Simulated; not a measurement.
All numbers below come from an electronic-structure code, DFT PBE, scalar-relativistic, plane waves, PAW. All cells share a 420 eV cutoff and Γ-centred k meshes spaced at most about 0.3 Å⁻¹ (2π included). No spin polarisation.

All energies are static (0 K, no zero-point motion).

Two relaxed structures of Mg5CdSe6:

A.

Space group P-4m2 (No. 115). a = 4.270 Å, b = 4.270 Å, c = 18.027 Å, α = 90.00°, β = 90.00°, γ = 90.00°
```json
{"atom": "Mg", "site": "2e", "symmetry": "2mm.", "x": "0.0000", "y": "0.0000", "z": "0.6646"}
{"atom": "Mg", "site": "2f", "symmetry": "2mm.", "x": "0.5000", "y": "0.5000", "z": "0.8292"}
{"atom": "Mg", "site": "1c", "symmetry": "-4m2", "x": "0.5000", "y": "0.5000", "z": "0.5000"}
{"atom": "Cd", "site": "1a", "symmetry": "-4m2", "x": "0.0000", "y": "0.0000", "z": "0.0000"}
{"atom": "Se", "site": "2g", "symmetry": "2mm.", "x": "0.5000", "y": "0.0000", "z": "0.7469"}
{"atom": "Se", "site": "2g", "symmetry": "2mm.", "x": "0.0000", "y": "0.5000", "z": "0.9109"}
{"atom": "Se", "site": "2g", "symmetry": "2mm.", "x": "0.5000", "y": "0.0000", "z": "0.4177"}
```

B.

Space group P3m1 (No. 156). a = 4.265 Å, b = 4.265 Å, c = 20.866 Å, α = 90.00°, β = 90.00°, γ = 120.00°
```tsv
atom	site	symmetry	x	y	z
Mg	1b	3m.	0.3333	0.6667	0.0013
Mg	1a	3m.	0.0000	0.0000	0.1664
Mg	1c	3m.	0.6667	0.3333	0.3315
Mg	1b	3m.	0.3333	0.6667	0.4964
Mg	1c	3m.	0.6667	0.3333	0.8361
Cd	1a	3m.	0.0000	0.0000	0.6682
Se	1b	3m.	0.3333	0.6667	0.1257
Se	1a	3m.	0.0000	0.0000	0.2908
Se	1c	3m.	0.6667	0.3333	0.4560
Se	1b	3m.	0.3333	0.6667	0.6207
Se	1a	3m.	0.0000	0.0000	0.7963
Se	1c	3m.	0.6667	0.3333	0.9606
```

Problem. Which arrangement of the elements on these sites is preferred, and by what margin?

Solution. They are level within the accuracy (under 1 meV/atom apart). The two share one framework of sites and differ in which element sits where. A has Mg and Cd ordered on zinc blende sites, space group P-4m2 (No. 115), 27.4 Å³/atom and a gap of 2.00 eV on its mesh; B has Mg and Cd ordered on zinc blende sites, space group P3m1 (No. 156), 27.4 Å³/atom and a gap of 1.68 eV. Counting Se atoms around Cd and Mg (those within 1.25 times the shortest such distance or 1.15 times the sum of covalent radii, 1.27 where that leaves under three), A and B both have Mg 4, Cd 4. In A, Mg on a site of symmetry 2mm has 4 Se at 2.60 Å; Cd is surrounded by 4 Se at 2.67 Å; Se on its first site has 4 Mg at 2.60 Å; 4 more sites not described. In B, around Mg on its first site lie 4 Se at 2.60 Å; Cd has 4 Se at 2.65–2.67 Å; around Se on its first site lie 4 Mg at 2.60 Å; 9 more sites not described. Both come from invented guesses. Shaken at random and relaxed again, A came back.

Kohn–Sham gaps at this level usually fall short of measured ones. Cells without such a test can be saddle points.
